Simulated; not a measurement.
All numbers below come from DFT PBE, scalar-relativistic, plane waves, PAW. All cells share a 420 eV cutoff and Γ-centred k meshes spaced at most about 0.3 Å⁻¹ (about 0.25 or finer for metals, 2π included). No spin polarisation.

Formation energies are uncorrected and refer to the elements' standard structures at the same level (O₂ as a molecule). The references include grey tin.

These are static total energies at zero pressure. Larger cells and other orderings weren't all tried, so the list isn't exhaustive. These runs have no spin–orbit coupling, which can matter for Te. The zero gap may come from the functional, which often closes small gaps. The reference form of Te is held partly by dispersion forces, which this level lacks.

A search for Sn₃TeO₂ gave 4 distinct relaxed structures. Coordination counts O or Te atoms around Sn (for each partner element, those within 1.25 times its shortest distance or 1.15 times the sum of covalent radii, where it is the nearest in units of that sum or under 1.3; the shortest distance is added where it exceeds 1.18 times the sum of covalent radii; a slash parts the counts of unlike sites). Cells relaxed within their symmetry can be saddle points.

Question: Which structure of Sn₃TeO₂ came out lowest?

Answer: The one with space group P6/mmm (No. 191), reached from: YSi2Ru3 type (P6/mmm). It has a = 6.635 Å, c = 3.356 Å, 21.3 Å³/atom, no gap on the mesh. Sn is surrounded by 4 O at 2.55 Å, 6 Sn at 3.32–3.36 Å and 4 Te at 3.72 Å; around Te lie 2 Te at 3.36 Å, 12 Sn at 3.72 Å and 6 O at 3.83 Å; O is surrounded by 6 Sn at 2.55 Å, 2 O at 3.36 Å, 3 Te at 3.83 Å and 3 O at 3.83 Å. Its energy over the elements is −0.43 eV/atom. A negative formation energy is needed for stability but isn't enough: competing phases decide. An observed structure of this formula, if there is one, may be missing.

```yaml
crystal:
  lattice:
    - [6.63492, 0.00000, 0.00000]
    - [-3.31746, 5.74601, 0.00000]
    - [0.00000, 0.00000, 3.35558]
  atoms:
    - { symbol: Sn, position: [0.50000, 0.50000, 0.50000] }
    - { symbol: Sn, position: [0.50000, 0.00000, 0.50000] }
    - { symbol: Sn, position: [0.00000, 0.50000, 0.50000] }
    - { symbol: Te, position: [0.00000, 0.00000, 0.00000] }
    - { symbol: O, position: [0.66667, 0.33333, 0.00000] }
    - { symbol: O, position: [0.33333, 0.66667, 0.00000] }
```

Question: How much higher is the P4/mmm structure with 22.1 Å³/atom and coordination Sn 4/8 from 3.5 Å (reached from: Al3Ni2Pt type (P4/mmm))?

Answer: 33 meV/atom. It has no gap on its mesh.

Question: How much higher is the P6/mmm structure with 24.7 Å³/atom and coordination Sn 2 (reached from: random cell)?

Answer: 18 meV/atom. It has no gap on its mesh.

Some candidate types were left out of the draw beforehand, so a known form may be missing.
